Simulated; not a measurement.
Input and command of a calculation (plane waves; scalar-relativistic PAW potentials unless the input names others):

```yaml
crystal:
  lattice:
    - [2.064945211, 1.1921966735, 6.8034282429]
    - [-2.064945211, 1.1921966735, 6.8034282429]
    - [0.0, -2.3843933469, 6.8034282429]
  atoms:
    - { symbol: In, position: [0.496755629, 0.496755629, 0.496755629] }
    - { symbol: Ga, position: [0.0020803289, 0.0020803289, 0.0020803289] }
    - { symbol: P, position: [0.3704117748, 0.3704117748, 0.3704117748] }
    - { symbol: As, position: [0.8807522772, 0.8807522772, 0.8807522772] }
basis:
  ecutwfc: 420
kpoints:
  mp_grid: { grid: [12, 12, 12] }
hamiltonian:
  xc: pbe
scf:
  occupations: { method: fermi_dirac, width: 0.3 }
  n_extra_bands: 0
  max_iter: 80
output:
  forces: true
  eigenvalues: true
  stress: true
relax:
  adjacent_minimum: "off"
  f_tol: 0.001
  max_steps: 60
  cell: { stress_tol: 0.01 }
```

```bash
dft run input.yaml --threads 2 --pin off --max-ram 7168MiB --backend cpu --events-out ev --progress --plain --runs-dir out
```

**Question.** Will this input run?

**Answer.** The program refuses it, because of too few bands (scf.n_extra_bands: not typed → 0). Also changed, but not at fault: scf.occupations: {"method": "fermi_dirac", "width": 0.15} → {"method": "fermi_dirac", "width": 0.3}. With the sound run's settings it is accepted.

Abridged log:
```
Error: inconsistent input (scf.n_extra_bands, scf.occupations.method): n_bands = 23 leaves no empty band above the 23 bands per channel that the deck's 46 electrons occupy, and the occupations search for the Fermi level (a smearing at a finite width, or tetrahedra): a level found among occupied bands alone can fill a metal as an insulator; raise scf.n_extra_bands until at least 24 bands are solved (omitted, it auto-derives to 31) (see scf.n_extra_bands in the input reference)
```